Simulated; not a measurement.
# LaGa2: Ga vacancy

Computed with a plane-wave PAW code (scalar-relativistic, PAW set soft_2): PBEsol, no spin polarisation, 420 eV cutoff, k-mesh 3×3×3.

The relaxed host crystal (no gap at this level of theory):

```
La Ga
1.0
     4.27074    0.00000    0.00000
    -2.13537    3.69857    0.00000
     0.00000    0.00000    4.38588
La Ga
1 2
Direct
  0.00000 0.00000 0.00000
  0.33333 0.66667 0.50000
  0.66667 0.33333 0.50000
```

Supercell of 24 atoms, rows of the matrix [[0,-2,0],[2,2,0],[0,0,2]] times the cell vectors; Ga vacancy at (0.333, 0.667, 0.500) in fractions of the cell above. Atoms are relaxed at the host's cell, from a start shaken by 0.05 Å near the defect.

Distances from the empty Ga site (Å), by shell of the perfect crystal:

```csv
shell,perfect crystal,"relaxed, charge 0"
3 Ga,2.47,2.43
6 La,3.30,3.29
```

```
charge  gap of the cell on the mesh (eV)
     0                              0.00
```

Formation energy of the neutral defect: 2.10 eV, taking atoms from and to the elements' standard states (no corrections for gases), so it belongs to those chemical potentials alone.

Relaxed cell at charge 0:

```
LaGa2 V_Ga charge 0
1.0
     4.2707   -7.3971    0.0000
     4.2707    7.3971    0.0000
     0.0000    0.0000    8.7718
La Ga
8 15
Direct
  0.9991 0.4993 0.5035
  0.9999 0.4994 0.9967
  0.5000 0.4995 0.4980
  0.4998 0.4996 0.0022
  0.9995 0.9993 0.4980
  0.9995 0.9994 0.0020
  0.4992 0.9994 0.4982
  0.4991 0.9991 0.0023
  0.3328 0.1661 0.7502
  0.8331 0.1672 0.2498
  0.8322 0.1650 0.7502
  0.3312 0.6653 0.2513
  0.3342 0.6667 0.7502
  0.8338 0.6651 0.2487
  0.8323 0.6668 0.7501
  0.6608 0.3299 0.2512
  0.6649 0.3321 0.7504
  0.1679 0.3304 0.2497
  0.1667 0.3320 0.7497
  0.6661 0.8322 0.2502
  0.6662 0.8330 0.7500
  0.1689 0.8381 0.2504
  0.1668 0.8337 0.7500
```

Caveats: small supercell, so energies and levels can be off by tenths of an eV; one random start near the defect, so other minima are possible.

Wall time of the runs, where recorded: PBEsol cell relaxation (3 atoms), 5.3 s; PBEsol single point (24 atoms), 6.4 s; PBEsol relaxation (23 atoms), 2.5 min. They ran on 8 threads of Arm Neoverse V1. Launch command: `dft run input.yaml --threads 8 --pin off --max-ram 14336MiB --backend cpu --events-out ev --progress --plain --runs-dir out`. The times give a sense of scale, and aren't a controlled comparison. The machines were shared with other jobs. The program was a development build.
